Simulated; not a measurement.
The elements of this relaxed trial crystal are hidden behind letters.

```
lattice vectors (Å)
   6.0563    0.0000    0.0000
   0.0000    3.4841    0.0000
  -0.0039    0.0000    8.5655
fractional positions
X 0.3314 0.0000 0.3347
Z 0.0053 0.0000 0.0004
Z 0.4947 0.5000 0.0119
Z 0.1719 0.5000 0.6546
Z 0.8328 0.5000 0.3331
Z 0.6605 0.0000 0.6677
Q 0.4718 0.5000 0.2686
Q 0.0293 0.0000 0.2565
Q 0.8315 0.5000 0.5846
Q 0.6648 0.0000 0.9229
Q 0.3355 0.0000 0.5574
Q 0.1704 0.5000 0.9077
```

Method: DFT PBE, scalar-relativistic, plane waves, PAW. Plane waves to 420 eV, a 6×12×6 mesh through Γ for the 12-atom cell and 0.10 eV Gaussian smearing; no spin polarisation.

| Item | Value |
| --- | --- |
| Space group | Pm (No. 6) |
| Conventional cell | a = 6.056 Å, b = 3.484 Å, c = 8.566 Å, β = 90.0° |
| Volume per atom | 15.06 Å³ |
| Density | 6.29 g/cm³ |
| Formation energy | −0.07 eV/atom |
| Gap on the 6×12×6 mesh of the 12-atom cell | 0.02 eV by band count, less than the smearing, so the run treats it as a metal |

Energies are uncorrected and count from the elements' standard states at the same level.

**Question.** X is a p-block element of period 3, Z is a p-block element of period 5 and Q is a p-block element of period 2. Which elements are they?

**Answer.** X = Al, Z = In, Q = N, so the formula is AlIn5N6. Density times volume gives a mean mass of 6.29 × 15.06/1.6605 = 57.0 u per atom, and this set has 57.1 u. Al is surrounded by 4 N at 1.91–2.02 Å; In on its first site is surrounded by 4 N at 2.16–2.20 Å; N on its first site is surrounded by 2 Al at 2.02 Å and 2 In at 2.20–2.26 Å; 9 more sites not described. Other sets within the hints have nearly the same mass, so mass alone doesn't settle it; this one was computed.

A structure relaxed within its symmetry needn't be a true minimum.

Wall times with 12 atoms in the input, where recorded: PBE single point (3 runs), 12 to 59 s each; PBE cell relaxation (2 runs), 92 s to 5 min each. They ran on 4 threads of AMD EPYC (Zen 3). Launch command: `dft run input.yaml --threads 4 --pin off --max-ram 8192MiB --backend cpu --events-out ev --progress --plain --runs-dir out`. The times give a sense of scale, and aren't a controlled comparison. The hosts were shared, and the program was a development build.
